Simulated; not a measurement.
# TiO (P4/mmm): further runs

The runs below take TiO through relaxation of cell and atoms, with PBE, PBE+D3(BJ), PBE+D3(BJ)-ATM, PBE+D4.

Everything below comes from runs of the program. Logs are shortened: lines on timing, memory, paths and dates and some standing lists are left out, and cuts for length are marked.

### Step 1. The crystal as given

The structure is tetragonal, space group P4/mmm (No. 123). The conventional cell has a = 3.009 Å, b = 3.009 Å, c = 3.680 Å, α = 90.00°, β = 90.00°, γ = 90.00°. Ti (site symmetry 4/mmm) is surrounded by 2 O at 1.84 Å. O (site symmetry 4/mmm) is surrounded by 2 Ti at 1.84 Å.

The cell was built by a generator and needn't be a form met in nature.

### Step 2. Relaxation of cell and atoms, PBE

input.yaml

```yaml
crystal:
  lattice:
    - [3.00939, 0.0, 0.0]
    - [0.0, 3.00939, 0.0]
    - [0.0, 0.0, 3.68042]
  atoms:
    - { symbol: Ti, position: [0.0, 0.0, 0.0] }
    - { symbol: O, position: [0.0, 0.0, 0.5] }
hamiltonian:
  xc: pbe
  pseudopotentials: { kind: paw }
kpoints:
  mp_grid: { grid: [9, 9, 7] }
scf:
  occupations: { method: fermi_dirac, width: 0.05 }
output:
  forces: true
  stress: true
  eigenvalues: true
relax:
  f_tol: 0.01
  max_steps: 40
  cell: { stress_tol: 0.05 }
```

Potentials or basis: built-in PAW.

Launch:

```console
dft run input.yaml --threads 2 --pin off --max-ram 5632MiB --backend cpu --events-out ev --progress --plain --runs-dir out
```

Output:

```text
Warning: RAYON_NUM_THREADS=2 ignored (pool sized by the plan → 2); use --threads N
Engine: dft, aarch64-unknown-linux-gnu
Pseudopotentials: kind: paw
Pseudopotential: Ti, paw, valence charge 12, recommended cutoff 420 eV (normal), Ti.paw
Pseudopotential: O, paw, valence charge 6, recommended cutoff 420 eV (normal), O.paw
Functional definition: PBE
  parameter kappa = 0.804
  parameter beta = 0.06672455060314922
  exchange = pbe_x(kappa = kappa, mu = beta*pi^2/3)
  correlation = pbe_c(beta = beta)
Crystal: 2 atoms, lattice volume = 33.331 Å³
Basis set: ecut = 420 eV, 629 PW (Γ), exchange–correlation on 48×48×50 points (8 copies of the dense FFT grid, shifted against one another)
Bands: 13, of which v1, the nominal top of the filled ones, is band 9 counted from 1 (8 counted from 0)
Symmetry: 16 space group operations
Space group: P4/mmm (ITA 123), of the structure as read, at distance tolerance 3.2e-5 Å
k-points: 60 of 567
Non-local potential: Ti, projectors of the file, l = 0: 3, l = 1: 2, l = 2: 3, l = 3: 1
Non-local potential: O, projectors of the file, l = 0: 2, l = 1: 2, l = 2: 1
PAW form: soft (Blöchl's): semilocal exchange-correlation on the pseudo side does not see the compensation charge
PAW one-centre angular grid: Ti, 590 points (default); XC on 64 Gauss nodes
PAW one-centre angular grid: O, 110 points (default); XC on 64 Gauss nodes
Initial density: superposition of atomic densities (neutral atoms: chi_scale 0, normalization atom), corrected by the library's trained network
Initial wavefunctions: pseudopotential atomic-orbital guess
Functional: x = pbe(κ = 0.804, μ = 0.2195149727645171), c = pbe(β = 0.06672455060314922)
SCF iter   1: F=—  HF=-3067.625487 eV  |F-HF|=—  |Δ(HF+E_count)|=         —  Δρ=1.06e-2  dr2=4.40e-2  ethr=1.77e-3  ⟨swp⟩=4.3  Hψ=3845  notcnv=0
preconditioner: auto → LDOS  [metal: Δε(μ)=0.080 eV  Ē_g=8.143 eV  σ=0.050 eV  W_gap=0.37  n_scr=6 (ndim 8)  ℏωp=20.3 eV  f_vac=0.022  D(μ)=1.36/eV (n_scr^D=14)  β→1.0]
SCF iter   2: F=—  HF=-3067.624290 eV  |F-HF|=—  |Δ(HF+E_count)|=   1.20e-3  Δρ=1.40e-2  dr2=6.49e-2  ethr=2.44e-4  ⟨swp⟩=2.6  Hψ=1888  notcnv=0
SCF iter   3: F=—  HF=-3067.614590 eV  |F-HF|=—  |Δ(HF+E_count)|=   9.70e-3  Δρ=4.34e-3  dr2=6.31e-3  ethr=2.44e-4  ⟨swp⟩=2.0  Hψ=1320  notcnv=0
SCF iter   4: F=—  HF=-3067.613617 eV  |F-HF|=—  |Δ(HF+E_count)|=   9.74e-4  Δρ=8.23e-4  dr2=2.45e-4  ethr=3.51e-5  ⟨swp⟩=1.1  Hψ=1213  notcnv=0
SCF iter   5: F=—  HF=-3067.613661 eV  |F-HF|=—  |Δ(HF+E_count)|=   4.43e-5  Δρ=1.74e-4  dr2=8.72e-6  ethr=1.36e-6  ⟨swp⟩=2.1  Hψ=951  notcnv=0
SCF iter   6: F=—  HF=-3067.613552 eV  |F-HF|=—  |Δ(HF+E_count)|=   1.10e-4  Δρ=6.16e-5  dr2=6.32e-7  ethr=4.85e-8  ⟨swp⟩=2.0  Hψ=1257  notcnv=0
SCF iter   7: F=-3067.613552 eV  HF=-3067.613552 eV  |F-HF|=3.46e-8  |Δ(HF+E_count)|=   2.66e-7  Δρ=1.81e-5  dr2=6.54e-8  ethr=5.56e-10  ⟨swp⟩=5.6  Hψ=3648  notcnv=0
SCF 1 converged in 7 iterations: F = -3067.613552 eV  dr2 = 6.54e-8
relax step   1: F+E_penalty+E_count = -3067.61355184 eV  Δ(F+E_penalty+E_count) = +0.000e0 eV  max|allowed force component| = 1.319e-29 eV/Å  Δτ_max = 0.0000 Å  P = +0.126 GPa  Ω = 33.331 Å³  (7 SCF iters, dr2 threshold 1.00e-7 eV, accepted)
Crystal: 2 atoms, lattice volume = 33.547 Å³
Initial density: handed on by an earlier stage of this run
Initial wavefunctions: those handed on with the density
iter 1 solved again at ethr=1.54e-6 eV; its pass at ethr=3.10e-3 eV (dr2=2.77e-4 eV) is discarded
SCF iter   1: F=—  HF=-3067.613268 eV  |F-HF|=—  |Δ(HF+E_count)|=         —  Δρ=6.81e-4  dr2=2.36e-4  ethr=1.54e-6  ⟨swp⟩=2.0  Hψ=4733  notcnv=0
preconditioner: auto → LDOS  [metal: Δε(μ)=0.061 eV  Ē_g=8.023 eV  σ=0.050 eV  W_gap=0.28  n_scr=6 (ndim 8)  ℏωp=20.3 eV  f_vac=0.023  D(μ)=1.56/eV (n_scr^D=14)  β→1.0]
SCF iter   2: F=—  HF=-3067.613287 eV  |F-HF|=—  |Δ(HF+E_count)|=   1.86e-5  Δρ=1.00e-3  dr2=3.19e-4  ethr=1.31e-6  ⟨swp⟩=2.0  Hψ=1089  notcnv=0
SCF iter   3: F=—  HF=-3067.613234 eV  |F-HF|=—  |Δ(HF+E_count)|=   5.29e-5  Δρ=1.44e-4  dr2=5.92e-6  ethr=1.31e-6  ⟨swp⟩=2.2  Hψ=973  notcnv=0
SCF iter   4: F=—  HF=-3067.613121 eV  |F-HF|=—  |Δ(HF+E_count)|=   1.14e-4  Δρ=3.63e-5  dr2=3.02e-7  ethr=3.29e-8  ⟨swp⟩=2.0  Hψ=1228  notcnv=0
SCF iter   5: F=-3067.613121 eV  HF=-3067.613121 eV  |F-HF|=4.67e-9  |Δ(HF+E_count)|=   2.49e-7  Δρ=7.45e-6  dr2=8.29e-9  ethr=6.65e-10  ⟨swp⟩=4.5  Hψ=2720  notcnv=0
SCF 2 converged in 5 iterations: F = -3067.613121 eV  dr2 = 8.29e-9
relax step   2: F+E_penalty+E_count = -3067.61312077 eV  Δ(F+E_penalty+E_count) = +4.311e-4 eV  max|allowed force component| = 5.393e-33 eV/Å  Δτ_max = 0.0000 Å  P = -0.099 GPa  Ω = 33.547 Å³  energy of the carried Pulay correction = -4.780e-4 eV  (5 SCF iters, dr2 threshold 1.20e-7 eV, accepted)
Crystal: 2 atoms, lattice volume = 33.459 Å³
iter 1 solved again at ethr=2.24e-7 eV; its pass at ethr=3.10e-3 eV (dr2=4.03e-5 eV) is discarded
SCF iter   1: F=—  HF=-3067.613473 eV  |F-HF|=—  |Δ(HF+E_count)|=         —  Δρ=2.62e-4  dr2=3.41e-5  ethr=2.24e-7  ⟨swp⟩=2.0  Hψ=4600  notcnv=0
preconditioner: auto → LDOS  [metal: Δε(μ)=0.052 eV  Ē_g=8.012 eV  σ=0.050 eV  W_gap=0.25  n_scr=6 (ndim 8)  ℏωp=20.3 eV  f_vac=0.022  D(μ)=1.58/eV (n_scr^D=14)  β→1.0]
SCF iter   2: F=—  HF=-3067.613361 eV  |F-HF|=—  |Δ(HF+E_count)|=   1.11e-4  Δρ=3.50e-4  dr2=3.78e-5  ethr=1.89e-7  ⟨swp⟩=2.0  Hψ=1089  notcnv=0
SCF iter   3: F=—  HF=-3067.613356 eV  |F-HF|=—  |Δ(HF+E_count)|=   5.31e-6  Δρ=1.21e-4  dr2=4.36e-6  ethr=1.89e-7  ⟨swp⟩=2.0  Hψ=1049  notcnv=0
SCF iter   4: F=—  HF=-3067.613355 eV  |F-HF|=—  |Δ(HF+E_count)|=   5.94e-7  Δρ=1.71e-5  dr2=1.12e-7  ethr=2.42e-8  ⟨swp⟩=2.2  Hψ=913  notcnv=0
SCF iter   5: F=-3067.613355 eV  HF=-3067.613355 eV  |F-HF|=7.76e-10  |Δ(HF+E_count)|=   1.88e-8  Δρ=2.79e-6  dr2=1.85e-9  ethr=3.02e-10  ⟨swp⟩=4.0  Hψ=2372  notcnv=0
SCF 3 converged in 5 iterations: F = -3067.613355 eV  dr2 = 1.85e-9
relax step   3: F+E_penalty+E_count = -3067.61335550 eV  Δ(F+E_penalty+E_count) = -2.347e-4 eV  max|allowed force component| = 3.081e-33 eV/Å  Δτ_max = 0.0000 Å  P = -0.003 GPa  Ω = 33.459 Å³  energy of the carried Pulay correction = -2.840e-4 eV  (5 SCF iters, dr2 threshold 5.44e-8 eV, accepted)
Initial wavefunctions: pseudopotential atomic-orbital guess (no wavefunctions were taken with the density)
iter 1 solved again at ethr=8.99e-8 eV; its pass at ethr=3.10e-3 eV (dr2=1.62e-5 eV) is discarded
SCF iter   1: F=—  HF=-3067.613755 eV  |F-HF|=—  |Δ(HF+E_count)|=         —  Δρ=3.69e-5  dr2=1.22e-7  ethr=8.99e-8  ⟨swp⟩=3.0  Hψ=5755  notcnv=0
preconditioner: auto → LDOS  [metal: Δε(μ)=0.054 eV  Ē_g=8.016 eV  σ=0.050 eV  W_gap=0.25  n_scr=6 (ndim 8)  ℏωp=20.3 eV  f_vac=0.023  D(μ)=1.57/eV (n_scr^D=14)  β→1.0]
SCF iter   2: F=—  HF=-3067.613642 eV  |F-HF|=—  |Δ(HF+E_count)|=   1.12e-4  Δρ=4.32e-5  dr2=4.83e-7  ethr=6.76e-10  ⟨swp⟩=3.0  Hψ=1428  notcnv=0
SCF iter   3: F=—  HF=-3067.613642 eV  |F-HF|=—  |Δ(HF+E_count)|=   7.59e-8  Δρ=1.43e-5  dr2=1.43e-8  ethr=6.76e-10  ⟨swp⟩=2.0  Hψ=1072  notcnv=0
SCF iter   4: F=—  HF=-3067.613642 eV  |F-HF|=—  |Δ(HF+E_count)|=   4.86e-9  Δρ=6.89e-6  dr2=9.06e-9  ethr=7.92e-11  ⟨swp⟩=2.5  Hψ=1036  notcnv=0
SCF iter   5: F=—  HF=-3067.613642 eV  |F-HF|=—  |Δ(HF+E_count)|=  1.51e-10  Δρ=5.03e-7  dr2=2.26e-11  ethr=5.03e-11  ⟨swp⟩=2.3  Hψ=935  notcnv=0
SCF iter   6: F=-3067.613642 eV  HF=-3067.613642 eV  |F-HF|=1.36e-12  |Δ(HF+E_count)|=  2.23e-11  Δρ=8.72e-8  dr2=1.61e-12  ethr=1.00e-12  ⟨swp⟩=5.3  Hψ=2930  notcnv=0
SCF 4 converged in 6 iterations: F = -3067.613642 eV  dr2 = 1.61e-12
relax step   4: F+E_penalty+E_count = -3067.61364240 eV  Δ(F+E_penalty+E_count) = -2.869e-4 eV  max|allowed force component| = 1.541e-32 eV/Å  Δτ_max = 0.0000 Å  P = +0.013 GPa  Ω = 33.459 Å³  stress off target by 1.79e-2 GPa  SCF on the basis re-selected at this cell (its energy is not comparable with the rows above)  (6 SCF iters)
basis re-selected at this cell: Δ(F+E_penalty+E_count) = -2.869e-4 eV, ΔP = +0.016 GPa vs the last step (what re-selecting the basis moved, of the pressure what is left beyond the Pulay correction that the steps carried, after the strain that the cell walked since its last selection, with what the two solves' SCF thresholds leave and, on support functions, any second-order correction that the steps lacked; it is no measure of the basis error at this ecutwfc). This SCF's stress stands 1.79e-2 GPa from its target on what of the cell is left free (relax.cell.stress_tol is 5.00e-2 GPa) and its largest allowed force component is 1.54e-32 eV/Å (relax.f_tol is 1.00e-2 eV/Å): within both
SCF converged after 6 iterations
Free energy (F): -3067.613642 eV
Harris-Foulkes:  -3067.613642 eV  (|F-HF|=1.36e-12)
Internal energy: -3067.600284 eV  (E = F + TS)
E sigma→0 (E₀):  -3067.606963 eV
Entropy (-TS):   -0.013359 eV (-6.679 meV/atom)
Fermi energy:    7.088591 eV
--- Per-component energies (eV) ---
  E_band       = -245.616339
  E_kinetic    = 444.967946
  E_local      = -1507.940844  (includes V_loc(G=0)·N_el)
  E_nonlocal   = 55.066007
  E_hartree    = 590.816322
  E_xc         = -169.754131
  E_vxc        = -214.015918  (∫ρ·V_xc dr)
  E_paw        = -1204.877348  (= ΣΔE_a)
  E_vpaw       = -205.328636  (= ΣTr[D̂ρ^β])
  E_aug_tail   = 0.002487  (compensation charges beyond the density's cutoff)
  E_ewald      = -1275.880724
  E_smearing   = -0.013359  (= −TS)
  E_closure    = 0.000000  (closes the sum)
  Σ components = -3067.613642   (vs F -3067.613642, Δ=0.00e0)
--- Forces (eV/Å), atoms counted from 1 ---
  atom   1  Ti     0.00000000     0.00000000     0.00000000
  atom   2  O     -0.00000000     0.00000000     0.00000000
  max |Σ_I F_I| component: 2.00e-32 eV/Å
--- Stress (GPa, compression-positive) ---
        0.017883      -0.000000      -0.000000
       -0.000000       0.017883      -0.000000
       -0.000000      -0.000000       0.003172
  P = ⅓ Tr σ = 0.0130 GPa (0.130 kbar)
--- Band table (eV; the first three rows and the last of 60) ---
  k-point 0: bands = ["-50.0452", "-26.3737", "-26.1755", "-26.1755", "-11.2355", "4.3719", "4.3930", "5.2276", "5.2276", "6.5413", "9.0516", "9.0516", "9.4680"]
  k-point 1: bands = ["-50.0446", "-26.4024", "-26.1745", "-26.1745", "-11.0342", "3.6243", "4.4788", "4.9713", "4.9713", "6.5623", "9.4622", "9.4622", "9.4716"]
  k-point 2: bands = ["-50.0433", "-26.4661", "-26.1722", "-26.1722", "-10.5476", "2.1801", "4.5126", "4.5126", "4.6847", "6.6101", "9.4795", "10.2906", "10.2906"]
  k-point 59: bands = ["-49.9937", "-26.4595", "-26.3740", "-26.3734", "-9.6422", "1.4892", "2.6939", "2.7190", "6.3834", "9.8296", "10.4061", "10.4447", "12.2160"]
--- Relaxed structure (3 steps of the walk, 3 accepted, 1 SCFs on fresh bases) ---
  F+E_penalty+E_count = -3067.61364240 eV   max|allowed force component| = 1.541e-32 eV/Å   (the final SCF, on the basis selected at the relaxed cell)
  cell:  # Å, volume = 33.4592 Å³
    - [3.0152210464598657, -5.402839970880449e-34, -1.1706153270240973e-33]
    - [-9.004733284800748e-34, 3.0152210464598657, 4.2772483102803555e-34]
    - [-1.3215116874601046e-33, 5.230983762862914e-34, 3.6802467178225196]
  atoms:
    - { symbol: Ti, position: [4.1537474228099626e-38, -6.248215697649259e-38, -1.2775654417944558e-38] }
    - { symbol: O, position: [-4.1537474228085746e-38, 6.248215697649188e-38, 0.5000000000000001] }
```

Wall time 3.4 s (2 threads of Arm Neoverse V2, shared host); peak memory 0.32 GiB.

Results:

```yaml
Free_energy: -3067.6136 eV
Relaxed_volume: 16.73 Å³/atom
Relaxed_cell: a = 3.015 Å, b = 3.015 Å, c = 3.680 Å, α = 90.00°, β = 90.00°, γ = 90.00°
Space_group_after_relaxing_to_0.05_Å: P4/mmm (No. 123)
Energy_gained_by_relaxing: 0.0 meV/atom
Ionic_steps: 4
Pressure_after_relaxing: 0.0 GPa
Band_gap_on_the_k_mesh: none (metal or under the smearing width)
```

Final structure:
```xyz
2
Lattice="3.0152 0.0000 0.0000 0.0000 3.0152 0.0000 0.0000 0.0000 3.6802" Properties=species:S:1:pos:R:3 pbc="T T T"
Ti    0.0000    0.0000    0.0000
O     0.0000    0.0000    1.8401
```

Caveat: the plane-wave basis is chosen anew once the cell has moved, so the energies of steps on either side of that aren't comparable; the pressure holds a Pulay correction of +0.3 GPa for the finite cutoff; semilocal functionals often make such compounds metallic where correlation or magnetic order opens a gap, which also shifts bond lengths.

### Step 3. Relaxation of cell and atoms, PBE+D3(BJ)

input.yaml, as its differences from that of step 2:

```diff
@@ -11,2 +11,3 @@
   pseudopotentials: { kind: paw }
+  dispersion: d3bj
 kpoints:
```

Potentials or basis: built-in PAW.

Launch:

```console
dft run input.yaml --threads 2 --pin off --max-ram 5632MiB --backend cpu --events-out ev --progress --plain --runs-dir out
```

Run time: 6.6 s. Hardware: 2 threads of Arm Neoverse V2, shared host; peak memory 0.32 GiB.

It converged, with:

| Quantity | Value |
| --- | --- |
| Free energy | -3068.1117 eV |
| Relaxed volume | 15.93 Å³/atom |
| Relaxed cell | a = 2.947 Å, b = 2.947 Å, c = 3.669 Å, α = 90.00°, β = 90.00°, γ = 90.00° |
| Space group after relaxing (to 0.05 Å) | P4/mmm (No. 123) |
| Energy gained by relaxing | 5.4 meV/atom |
| Ionic steps | 8 |
| Pressure after relaxing | 0.0 GPa |
| Band gap on the k mesh | none (metal or under the smearing width) |

The path:
```csv
step,energy change (eV),largest force (eV/Å),volume (Å³)
1,0.0000,0.0000,33.33
2,-0.0101,0.0000,31.10
3,-0.0129,0.0000,32.03
4,-0.0131,0.0000,31.96
5,-0.0131,0.0000,31.95
6,-0.0107,0.0000,31.95
7,-0.0110,0.0000,31.87
8,-0.0108,0.0000,31.87
```

Final structure:
```xyz
2
Lattice="2.9470 0.0000 0.0000 0.0000 2.9470 0.0000 0.0000 0.0000 3.6692" Properties=species:S:1:pos:R:3 pbc="T T T"
Ti    0.0000    0.0000    0.0000
O     0.0000    0.0000    1.8346
```

Levels at points of the mesh, in eV from the Fermi level:
| k point | band 6 | band 7 | band 8 | band 9 | band 10 | band 11 | band 12 | band 13 |
| --- | --- | --- | --- | --- | --- | --- | --- | --- |
| (0.00, 0.00, 0.00) | -2.76 | -2.67 | -1.71 | -1.71 | -0.59 | 2.14 | 2.14 | 2.61 |

Caveat: the plane-wave basis is chosen anew once the cell has moved, so the energies of steps on either side of that aren't comparable; the pressure holds a Pulay correction of +0.4 GPa for the finite cutoff; semilocal functionals often make such compounds metallic where correlation or magnetic order opens a gap, which also shifts bond lengths; pairwise dispersion overbinds metals, which lowers pressure and volume.

### Step 4. Relaxation of cell and atoms, PBE+D3(BJ)-ATM

input.yaml, as its differences from that of step 3:

```diff
@@ -11,3 +11,3 @@
   pseudopotentials: { kind: paw }
-  dispersion: d3bj
+  dispersion: d3bjatm
 kpoints:
```

Launch:

```console
dft run input.yaml --threads 2 --pin off --max-ram 5632MiB --backend cpu --events-out ev --progress --plain --runs-dir out
```

Wall time 7.5 s (2 threads of Arm Neoverse V2, shared host); peak memory 0.32 GiB.

Results (log left out):

* Free energy: -3068.0816 eV
* Relaxed volume: 16.02 Å³/atom
* Relaxed cell: a = 2.954 Å, b = 2.954 Å, c = 3.671 Å, α = 90.00°, β = 90.00°, γ = 90.00°
* Space group after relaxing (to 0.05 Å): P4/mmm (No. 123)
* Energy gained by relaxing: 4.2 meV/atom
* Ionic steps: 8
* Pressure after relaxing: 0.0 GPa
* Band gap on the k mesh: none (metal or under the smearing width)

The path:
| step | energy change (eV) | largest force (eV/Å) | volume (Å³) |
| --- | --- | --- | --- |
| 1 | 0.0000 | 0.0000 | 33.33 |
| 2 | -0.0083 | 0.0000 | 31.36 |
| 3 | -0.0103 | 0.0000 | 32.18 |
| 4 | -0.0105 | 0.0000 | 32.12 |
| 5 | -0.0105 | 0.0000 | 32.12 |
| 6 | -0.0083 | 0.0000 | 32.12 |
| 7 | -0.0086 | 0.0000 | 32.04 |
| 8 | -0.0084 | 0.0000 | 32.04 |

Final structure:
```cif
data_structure
_symmetry_space_group_name_H-M 'P 1'
_symmetry_Int_Tables_number 1
_cell_length_a 2.9543
_cell_length_b 2.9543
_cell_length_c 3.6705
_cell_angle_alpha 90.000
_cell_angle_beta 90.000
_cell_angle_gamma 90.000
_cell_volume 32.04
loop_
_atom_site_label
_atom_site_type_symbol
_atom_site_fract_x
_atom_site_fract_y
_atom_site_fract_z
_atom_site_occupancy
Ti1 Ti 0.00000 0.00000 0.00000 1
O1 O 0.00000 0.00000 0.50000 1
```

Levels at points of the mesh, in eV from the Fermi level:
```tsv
k point	band 7	band 8	band 9	band 10	band 11	band 12
(0.00, 0.00, 0.00)	-2.68	-1.73	-1.73	-0.58	2.12	2.12
```

Caveat: the plane-wave basis is chosen anew once the cell has moved, so the energies of steps on either side of that aren't comparable; the pressure holds a Pulay correction of +0.4 GPa for the finite cutoff; semilocal functionals often make such compounds metallic where correlation or magnetic order opens a gap, which also shifts bond lengths; pairwise dispersion overbinds metals, which lowers pressure and volume.

### Step 5. Relaxation of cell and atoms, PBE+D4

input.yaml, as its differences from that of step 4:

```diff
@@ -11,3 +11,3 @@
   pseudopotentials: { kind: paw }
-  dispersion: d3bjatm
+  dispersion: d4
 kpoints:
```

Launch:

```console
dft run input.yaml --threads 2 --pin off --max-ram 5632MiB --backend cpu --events-out ev --progress --plain --runs-dir out
```

Run time: 6.7 s. Hardware: 2 threads of Arm Neoverse V2, shared host; peak memory 0.32 GiB.

It converged, with:

- Free energy: -3067.9291 eV
- Relaxed volume: 16.24 Å³/atom
- Relaxed cell: a = 2.975 Å, b = 2.975 Å, c = 3.670 Å, α = 90.00°, β = 90.00°, γ = 90.00°
- Space group after relaxing (to 0.05 Å): P4/mmm (No. 123)
- Energy gained by relaxing: 1.8 meV/atom
- Ionic steps: 7
- Pressure after relaxing: 0.0 GPa
- Band gap on the k mesh: none (metal or under the smearing width)

Step by step:
```tsv
step	energy change (eV)	largest force (eV/Å)	volume (Å³)
1	0.0000	0.0000	33.33
2	-0.0048	0.0000	32.07
3	-0.0052	0.0000	32.55
4	-0.0052	0.0000	32.53
5	-0.0037	0.0000	32.53
6	-0.0038	0.0000	32.48
7	-0.0037	0.0000	32.48
```

Final structure:
```
Ti O
1.0
     2.97461    0.00000    0.00000
     0.00000    2.97461    0.00000
     0.00000    0.00000    3.67034
Ti O
1 1
Direct
  0.00000 0.00000 0.00000
  0.00000 0.00000 0.50000
```

Levels at points of the mesh, in eV from the Fermi level:
| k point | band 7 | band 8 | band 9 | band 10 | band 11 | band 12 |
| --- | --- | --- | --- | --- | --- | --- |
| (0.00, 0.00, 0.00) | -2.69 | -1.79 | -1.79 | -0.57 | 2.06 | 2.06 |

Caveat: the plane-wave basis is chosen anew once the cell has moved, so the energies of steps on either side of that aren't comparable; the pressure holds a Pulay correction of +0.4 GPa for the finite cutoff; semilocal functionals often make such compounds metallic where correlation or magnetic order opens a gap, which also shifts bond lengths; pairwise dispersion overbinds metals, which lowers pressure and volume.

### Step 6. Summary

| level | gap on the mesh (eV) | pressure (GPa) | relaxed volume (Å³/atom) |
| --- | --- | --- | --- |
| PBE | none | 0.0 | 16.73 |
| PBE+D3(BJ) | none | 0.0 | 15.93 |
| PBE+D3(BJ)-ATM | none | 0.0 | 16.02 |
| PBE+D4 | none | 0.0 | 16.24 |

Alike in all rows: task relaxation of cell and atoms; potentials or basis built-in PAW; no spin polarisation; cell relaxed; k mesh 9 × 9 × 7; cutoff (eV) 420; smearing fermi-dirac 0.05 eV.

Caveats: the plane-wave basis is chosen anew once the cell has moved, so the energies of steps on either side of that aren't comparable; semilocal functionals often make such compounds metallic where correlation or magnetic order opens a gap, which also shifts bond lengths; pairwise dispersion overbinds metals, which lowers pressure and volume (some runs).

Total energies depend on the potentials used, so only differences within one code and one set of settings carry meaning.
